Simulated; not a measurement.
## HgTe under strain: Quadrupolar parameters

The cell is an entry of the Crystallography Open Database (COD), relaxed with PBE at fixed cell and then changed (z stretched by 1 %, ions relaxed).

```
CELL_PARAMETERS angstrom
0.00000 2.92150 2.95072
2.92150 0.00000 2.95072
2.92150 2.92150 0.00000
ATOMIC_POSITIONS crystal
Hg 0.00000 0.00000 0.00000
Te 0.50000 0.50000 0.50000
```

Sites (sets of like atoms) are named by element and the number of their first atom in this list.

All values are calculated (DFT, PBE, plane waves and PAW, scalar-relativistic, 420 eV cutoff, Γ-centred 14×14×14 k-points, Fermi–Dirac smearing 0.05 eV), not measured.

C_Q = eQV_zz/h, which is 24.18 MHz for Q = 1 b and V_zz = 10²¹ V/m²; η = (V_xx − V_yy)/V_zz.

²⁰¹Hg: I = 3/2, Q = 387.0 mb. Quadrupole moments are those of Pyykkö's year-2017 table.

(1) Which values are expected at the nuclei?

## Answers

(1) 

```json
{"site": "Hg", "atoms (order as listed)": "1", "first shell": "6 Te at 2.92–2.95 Å", "V_zz (10²¹ V/m²)": "1.09", "η": "0.00", "C_Q (MHz)": "10.2"}
{"site": "Te", "atoms (order as listed)": "2", "first shell": "6 Hg at 2.92–2.95 Å", "V_zz (10²¹ V/m²)": "-2.27", "η": "0.00", "C_Q (MHz)": "–"}
```

An axis of threefold or higher order runs through Hg and Te, so V_zz lies along it and η is zero.

Te has no stable isotope with a ground-state quadrupole moment in the table, so no C_Q is given.

With no gap above 0.1 eV, as in a metal, the gradients can converge slowly in k. Spin–orbit coupling is left out, which by the program's warning shifts gradients at and beside heavy atoms such as Hg by some per cent, and by up to a factor of two. At this changed cell the PBE pressure is 10 GPa.

Cost: the run behind this (2 atoms in its input) took 14 s on one thread of Intel Xeon Platinum 8375C (Ice Lake), with a peak memory of 0.62 GiB. The command was `dft run input.yaml --threads 1 --pin off --max-ram 3072MiB --backend cpu --events-out ev --progress --plain --runs-dir out`. The host was shared with other jobs. The program was a development build.
